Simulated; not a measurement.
BaSrO2, ordered on the rocksalt lattice (R-3m) with 4 atoms a cell, relaxed with r2SCAN: 5 runs in a PAW code, each a construction of maximally localised Wannier functions. Space group R-3m (No. 166), trigonal; a = 3.776 Å, c = 18.620 Å in the conventional setting, 19.16 Å³ an atom. Around Sr lie 6 O at 2.62 Å; around Ba lie 6 O at 2.73 Å; around O lie 3 Sr at 2.62 Å and 3 Ba at 2.73 Å. The calculation is spin-unpolarised, and the structure need not be a phase that has been made.

```
CELL_PARAMETERS angstrom
1.88792 1.08999 6.20668
-1.88792 1.08999 6.20668
0.00000 -2.17998 6.20668
ATOMIC_POSITIONS crystal
Sr 0.00000 0.00000 0.00000
Ba 0.50000 0.50000 0.50000
O 0.25518 0.25518 0.25518
O 0.74482 0.74482 0.74482
```

Windows count from the top of the filled bands; a dash means that no such window was set (without an outer window there is no disentanglement). Rows marked drawn have settings drawn at random (some not listed).

```tsv
functional	SCF mesh	trial orbitals	functions	mesh	window (eV)	frozen (eV)	settings	Ω total (Å²)	Ω invariant (Å²)	largest spread (Å²)	least projectability	interpolation miss of the model's filled bands (eV, to the nearest computed level)
PBE	6×6×6	O p	6	6×6×6	–	–	chosen	9.11	9.08	1.52	0.87	0.006
r2SCAN	6×6×6	O s, O p	8	6×6×6	–	–	chosen	12.60	12.03	1.59	0.57	0.006
r2SCAN	6×6×6	O p	6	6×6×6	–	–	chosen	8.76	8.73	1.46	0.88	0.005
HSE06	6×6×6	O s, O p	8	6×6×6	–	–	chosen	12.05	11.49	1.52	0.60	–
PBE	6×6×6	O p	6	3×3×3	–	–	drawn	8.04	7.99	1.34	0.87	0.108
```

A dash in the last column means that the miss wasn't evaluated.

The runs are scalar-relativistic, without spin-orbit coupling.

Time and hardware: 5 timed runs behind this (inputs of 4 atoms) took 1.9 s to 5.9 min of wall time each (median 5.1 s), on 4 threads of Arm Neoverse V2. Launch command: `dft run input.yaml --threads 4 --pin off --max-ram 3686MiB --backend cpu --events-out ev --progress --plain --runs-dir out`. The hosts were shared, so the times are rough. The program was a development build.
